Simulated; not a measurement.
# Be4ZnSe: start and end of a relaxation

A trial structure of Be4ZnSe was built thus: random cell by space group and Wyckoff sites (P3m1, No. 156). Its size is a rough estimate.

start.cif

```cif
data_structure
_symmetry_space_group_name_H-M 'P3m1'
_symmetry_Int_Tables_number 156
_cell_length_a 4.0438
_cell_length_b 4.0438
_cell_length_c 6.0053
_cell_angle_alpha 90.000
_cell_angle_beta 90.000
_cell_angle_gamma 120.000
_cell_volume 85.05
loop_
_atom_site_label
_atom_site_type_symbol
_atom_site_symmetry_multiplicity
_atom_site_Wyckoff_symbol
_atom_site_fract_x
_atom_site_fract_y
_atom_site_fract_z
_atom_site_occupancy
Be1 Be 3 d 0.50038 0.49962 0.01737 1
Be2 Be 1 a 0.00000 0.00000 0.14291 1
Zn1 Zn 1 a 0.00000 0.00000 0.49417 1
Se1 Se 1 c 0.66667 0.33333 0.31928 1
```

These are results of DFT PBE, scalar-relativistic, plane waves, PAW, not measurements. Cutoff 420 eV, Gaussian smearing, Γ-centred meshes. Cell and atoms relax first on a coarse mesh, the cell is then made exact in the group found at 0.06 to 0.08 Å, and last on a converged mesh; the steps can't lower the symmetry of their start. No spin polarisation.

end.cif

```cif
data_structure
_symmetry_space_group_name_H-M 'P3m1'
_symmetry_Int_Tables_number 156
_cell_length_a 4.2237
_cell_length_b 4.2237
_cell_length_c 5.6501
_cell_angle_alpha 90.000
_cell_angle_beta 90.000
_cell_angle_gamma 120.000
_cell_volume 87.29
loop_
_atom_site_label
_atom_site_type_symbol
_atom_site_symmetry_multiplicity
_atom_site_Wyckoff_symbol
_atom_site_fract_x
_atom_site_fract_y
_atom_site_fract_z
_atom_site_occupancy
Be1 Be 3 d 0.50030 0.49970 0.00804 1
Be2 Be 1 a 0.00000 0.00000 0.99524 1
Zn1 Zn 1 a 0.00000 0.00000 0.58726 1
Se1 Se 1 c 0.66667 0.33333 0.40185 1
```

The symmetry stays P3m1 (No. 156). The volume per atom grows by 2.6 %, from 14.2 to 14.5 Å³. The shortest distance goes from 2.02 Å (Be–Be) to 2.11 Å (Be–Be). The end is written in a standard setting, so origin, axes and order of atoms can differ from the start's.

| Property | Result |
| --- | --- |
| Volume per atom | 14.55 Å³ |
| Density | 3.43 g/cm³ |
| Energy over the elements | +0.26 eV/atom |
| Gap on the 12×12×6 mesh of the 6-atom cell | 0 eV (a metal) |

Formation energies are uncorrected and refer to the elements' standard structures at the same level. It can't be a ground state, since the elements alone are lower.

The last run used Gaussian smearing of 0.10 eV. The reference form of Se is held partly by dispersion forces, which this level lacks. Symmetry constrained the relaxation, so the result can be a saddle point. Another cell of the same search, in Cm, lies 219 meV/atom lower, so this cell isn't the stable form at this level.

Timing: 3 of the runs behind this (PBE cell relaxation; inputs of 6 atoms) took 62 s to 5.3 min of wall time each, on one thread of Intel Xeon at 2.5 GHz (Skylake/Cascade Lake). Launch command: `dft run input.yaml --threads 1 --pin off --max-ram 2560MiB --backend cpu --events-out ev --progress --plain --runs-dir out`. The hosts were shared with other jobs. The program was a development build.
